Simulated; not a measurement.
All numbers below come from DFT PBE, scalar-relativistic, plane waves, PAW. Settings: cutoff 420 eV, Γ-centred meshes spaced at most about 0.3 Å⁻¹, and about 0.25 Å⁻¹ or finer for metals (2π included), Gaussian smearing. No spin polarisation.

Each guess is relaxed in cell and atoms at zero pressure, on a coarse mesh first where it starts far from rest and then on a converged one. The steps can't lower the symmetry of the start, but it can rise. Energies are static (0 K, no zero-point motion).

Two unrelaxed guesses for Sr6Li:

A.

```yaml
crystal:
  lattice:
    - [0.00000, 4.66161, 4.66161]
    - [4.66161, 0.00000, 4.66161]
    - [4.66161, 4.66161, 0.00000]
  atoms:
    - { symbol: Li, position: [0.00000, 0.00000, 0.00000] }
    - { symbol: Sr, position: [0.50000, 0.50000, 0.00000] }
    - { symbol: Sr, position: [0.50000, 0.00000, 0.50000] }
    - { symbol: Sr, position: [0.00000, 0.00000, 0.50000] }
    - { symbol: Sr, position: [0.00000, 0.50000, 0.00000] }
    - { symbol: Sr, position: [0.00000, 0.50000, 0.50000] }
    - { symbol: Sr, position: [0.50000, 0.00000, 0.00000] }
```

B.

```yaml
crystal:
  lattice:
    - [5.63832, 0.00000, 0.00000]
    - [0.00000, 5.63832, 0.00000]
    - [0.00000, 0.00000, 5.63832]
  atoms:
    - { symbol: Li, position: [0.00000, 0.00000, 0.00000] }
    - { symbol: Sr, position: [0.80012, 0.50000, 0.50000] }
    - { symbol: Sr, position: [0.19988, 0.50000, 0.50000] }
    - { symbol: Sr, position: [0.50000, 0.50000, 0.80012] }
    - { symbol: Sr, position: [0.50000, 0.50000, 0.19988] }
    - { symbol: Sr, position: [0.50000, 0.19988, 0.50000] }
    - { symbol: Sr, position: [0.50000, 0.80012, 0.50000] }
```

Question: Which guess leads to the lower structure, and by how much?

Answer: A ends lower, by 0.79 eV/atom. A: Fm-3m at 28.9 Å³/atom → Fm-3m at 54.7 Å³/atom; B: Pm-3m at 25.6 Å³/atom → Pm-3m at 146.4 Å³/atom. Counting all near atoms (those within 1.25 times the shortest distance at each site), the end of A has Sr 10, Li 12 and the end of B has Sr 5, Li 24. End of A. Conventional cell: a = 11.526 Å. Li has 12 Sr at 4.07 Å; Sr is surrounded by 2 Li at 4.07 Å and 8 Sr at 4.07 Å. End of B. Conventional cell: a = 10.082 Å. Around Li lie 24 Sr at 7.43 Å (long against the sum of covalent radii); Sr is surrounded by 5 Sr at 4.17–4.19 Å, 1 Sr at 5.89 Å and 4 Li at 7.43 Å.

Ends held by symmetry can be saddle points. Even the lowest of the cells shown lies +0.19 eV/atom against the elements. Li stands nearly free of neighbours here, and without spin polarisation the energy of such atoms comes out too high. Some types were kept out of the candidates beforehand, so the set may lack a known form.
